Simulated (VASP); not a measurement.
NaHg:

```
Na Hg
1.0
     3.94287    0.00000    0.00000
     0.00000    3.94287    0.00000
     0.00000    0.00000    3.61264
Na Hg
1 1
Cartesian
  0.0000 0.0000 0.0000
  1.9714 1.9714 0.0000
```

The cell was built by a generator and needn't be a form met in nature.

| Quantity | Value |
| --- | --- |
| Program | VASP 6.6.1 |
| Task | relaxation of cell and atoms |
| Functional | PBE |
| Potentials or basis | VASP PAW PBE potentials, release 64 (Na, Hg) |
| Cutoff | 600 eV |
| k mesh | 7 × 7 × 7 |
| Occupations | fermi-dirac, width 0.05 eV |
| Spin | no spin polarisation |

At the start: pressure 4.3 GPa; volume 28.08 Å³/atom.

**Question.** Where does the relaxation end?

**Answer.** Over 11 steps the energy falls by 163.0 meV/atom and the volume is 30.47 Å³/atom (+8.5 %); space group P4/mmm (No. 123, to 0.05 Å).

Step by step:
```csv
step,energy change (eV),largest force (eV/Å),pressure (GPa),volume (Å³)
1,0.0000,0.0000,4.27,56.16
2,-0.2276,0.0000,0.89,62.33
3,-0.2771,0.0000,-0.19,65.99
4,-0.2633,0.0000,-1.37,73.45
5,-0.2864,0.0000,-0.81,69.01
6,-0.2865,0.0000,-0.72,68.54
7,-0.3003,0.0000,-0.64,67.03
8,-0.3187,0.0000,-0.40,64.16
9,-0.3206,0.0000,0.31,58.44
10,-0.3258,0.0000,-0.11,61.34
11,-0.3259,0.0000,-0.03,60.95
```

Final structure:
```cif
data_structure
_symmetry_space_group_name_H-M 'P 1'
_symmetry_Int_Tables_number 1
_cell_length_a 4.4343
_cell_length_b 4.4343
_cell_length_c 3.0997
_cell_angle_alpha 90.000
_cell_angle_beta 90.000
_cell_angle_gamma 90.000
_cell_volume 60.95
loop_
_atom_site_label
_atom_site_type_symbol
_atom_site_fract_x
_atom_site_fract_y
_atom_site_fract_z
_atom_site_occupancy
Na1 Na 0.00000 0.00000 0.00000 1
Hg1 Hg 0.50000 0.50000 0.00000 1
```

Run time: the PBE cell relaxation behind this (2 atoms in its input) needed 2.3 min of wall time on one MPI rank of Intel Xeon Platinum 8375C (Ice Lake). Command: `mpirun -np 1 vasp_std > vasp.out`. The host was shared, so the time is rough.
